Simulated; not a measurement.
A plane-wave run on TiSb

input.yaml

```yaml
crystal:
  lattice:
    - [1.811314, 3.137287, 0.0]
    - [-1.811314, 3.137287, 0.0]
    - [0.0, 0.0, 7.08577]
  atoms:
    - { symbol: Ti, position: [0.0, 0.0, 0.0] }
    - { symbol: Ti, position: [0.0, 0.0, 0.5] }
    - { symbol: Sb, position: [0.3333, 0.3334, 0.25] }
    - { symbol: Sb, position: [0.6666, 0.6667, 0.75] }
  symmetry: { tolerance: 0.0003 }
kpoints:
  mp_grid: { grid: [8, 8, 4], shift: [0, 0, 0] }
  band_path:
    path:
      - [0.0, 0.0, 0.0]
      - [0.49999998, -7.0e-08, 0.0]
      - [0.6666666, 0.33333323, 0.0]
      - [0.0, 0.0, 0.0]
      - [0.0, 0.0, 0.5]
      - [0.49999998, -7.0e-08, 0.5]
      - [0.6666666, 0.33333323, 0.5]
      - [0.0, 0.0, 0.5]
      - [0.49999998, -7.0e-08, 0.5]
      - [0.49999998, -7.0e-08, 0.0]
      - [0.6666666, 0.33333323, 0.5]
    npoints: 6
magnetization:
  spin_polarized: false
scf:
  occupations: { method: cold, width: 0.0411 }
  lower_state_search: "off"
  max_iter: 200
hamiltonian:
  pseudopotentials: { kind: paw }
  xc: pbe
basis:
  ecutwfc: 420
  fft_grid_basis: typed
output:
  forces: true
  stress: true
  eigenvalues: true
  bader: true
  populations: true
  elf: true
  write_potential: true
  volumetric_format: npy
  dos:
    e_range: [-12, 8]
    de: 0.05
    projected: { site_lists: { Sb: [Sb], Ti: [Ti] } }
checkpoint:
  read: saved_state
```

The saved state is an earlier solution for the same cell, perhaps on another mesh. 

Parts of the output:

```
Warning: the atoms were moved onto the symmetric positions of the space group found under crystal.symmetry.tolerance 3.0e-4 (fractional; no operation is sought that the atoms, as they stand in a round, miss by more than twice it, and no atom is moved by as much as it), and the run uses the moved positions.
Pseudopotentials: kind: paw
Pseudopotential: Ti, paw, valence charge 12, recommended cutoff 420 eV (normal), Ti.paw
Pseudopotential: Sb, paw, valence charge 15, recommended cutoff 420 eV (normal), Sb.paw
Functional definition: PBE
  exchange = pbe_x(kappa = kappa, mu = beta*pi^2/3)
  correlation = pbe_c(beta = beta)
Crystal: 4 atoms, lattice volume = 80.531 Å³
Basis set: ecut = 420 eV, 1535 PW (Γ), exchange–correlation on 50×50×96 points (8 copies of the dense FFT grid, shifted against one another)
Bands: 33, of which v1, the nominal top of the filled ones, is band 27 counted from 1 (26 counted from 0)
Symmetry: 24 space group operations
Space group: P63/mmc (ITA 194), of the structure as read, at distance tolerance 1.3e-3 Å
k-points: 30 of 256
Initial density: read from a saved state, or passed on in memory by an earlier SCF of this step, an earlier step, the calling program or the single point that the run made first
Functional: x = pbe(κ = 0.804, μ = 0.2195), c = pbe(β = 0.0667)
SCF iter   1: F=—  Δρ=8.91e-3  dr2=6.77e-2
SCF iter   2: F=—  S|Δr|=    0.00e0  Δρ=3.15e-3  dr2=9.46e-3
SCF iter   3: F=—  S|Δr|=    0.00e0  Δρ=7.68e-4  dr2=8.14e-4
SCF iter   4: F=—  S|Δr|=    0.00e0  Δρ=2.08e-4  dr2=5.10e-5
SCF iter   5: F=—  S|Δr|=    0.00e0  Δρ=5.90e-5  dr2=4.48e-6
SCF iter   6: F=—  S|Δr|=    0.00e0  Δρ=2.00e-5  dr2=4.67e-7
SCF iter   7: F=-17969.8025 eV  S|Δr|=    0.00e0  Δρ=6.13e-6  dr2=3.15e-8
Free energy (F): -17969.8025 eV
Harris-Foulkes:  -17969.8025 eV  (|F-HF|=7.89e-9)
Internal energy: -17969.8013 eV  (E = F + TS)
E sigma→0 (E₀):  -17969.8021 eV
Entropy (-TS):   -0.0013 eV (-0.313 meV/atom)
Fermi energy:    13.6218 eV
--- Stress (GPa, compression-positive) ---
        7.8408       0.0000       0.0000
        0.0000       7.8408       0.0000
        0.0000       0.0000       6.2123
  P = ⅓ Tr σ = 7.2979 GPa (72.979 kbar)
--- Löwdin populations: 4 sites ---
  site symbol       q [e]
     0     Ti     11.6290
     1     Ti     11.6290
     2     Sb     15.2277
     3     Sb     15.2277
  spilling = 0.0053 (of n_electrons = 54.0000)
```

Origin: a known structure type with other elements, at an estimated volume, so it need not be a known compound. Caveats: many states at the Fermi level without spin polarisation, so a magnetic state may lie lower.

The run behind this (4 atoms in its input) took 52 s of wall time on one thread (processor not recorded). The program was a development build.
